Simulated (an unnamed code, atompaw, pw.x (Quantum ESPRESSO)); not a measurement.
Equation-of-state test of one PAW (atompaw) potential (hydrogen (H))

hydrogen (H), PAW, made with atompaw 4.2.0.5 (PBE, scalar-relativistic). Core none, reference 1s1. Waves: 1s (bound): rc 1.50 bohr; 1s channel at 0.65 Ry: rc 1.50 bohr; 2p channel at 0.2 Ry: rc 1.50 bohr; 2p channel at 0.7 Ry: rc 1.50 bohr. Local part: troulliermartins scheme with l = 2 at 0.5 Ry, radius 1.00 bohr. Core correction: none. Augmentation charge: gaussian compensation charge, radius 1.10 bohr; PAW radius 1.50 bohr; waves and projectors: custom polynom2 7 10 vanderbiltortho.

Crystal test: bcc H in pw.x 7.5, no spin, 18³ k-points, Fermi–Dirac smearing 0.01 Ry, cutoffs 40/400 Ry. The reference is all-electron LAPW (unnamed code) with the same functional, mesh and smearing; V0 and B0 come from Birch–Murnaghan fits to the pressures at five volumes. Errors are pseudo minus all-electron; Δ is the rms difference of the E(V) curves that follow from these fits, minima aligned, over ±6 % about the mean V0. Mesh and smearing are coarse, so the numbers serve the comparison and aren't converged zero-temperature values; the lattice is a test structure that the element need not adopt.

```tsv
V (Å³/atom)	P all-electron (GPa)	P pseudo (GPa)
2.881	3.34	3.51
2.957	0.38	0.54
3.033	-2.27	-2.12
3.109	-4.64	-4.51
3.185	-6.78	-6.66
```

All-electron: a0 = 1.811 Å (V0 = 2.97 Å³/atom), B0 = 107.8 GPa.

Pseudopotential: mean pressure error (GPa): +0.14; a0 (Å): 1.811; a0 error (%): +0.05; B0 error (%): +0.1; Δ (meV/atom): 0.1.

At the middle volume, how do free energy and pressure move when the wave cutoff is lowered (ecutrho held at 400 Ry)?

```
cutoff (Ry)  shift of F (meV/atom)  shift of P (GPa)
         18                   +2.1             -0.70
         24                   +0.1             -0.04
         32                   +0.0             -0.00
```

The run at the middle volume (195 k-points, 4 iterations) took about 1.5 s on one core of a shared host (AMD EPYC 9R45 96-Core Processor, 96 threads, 376 GiB, load 45).
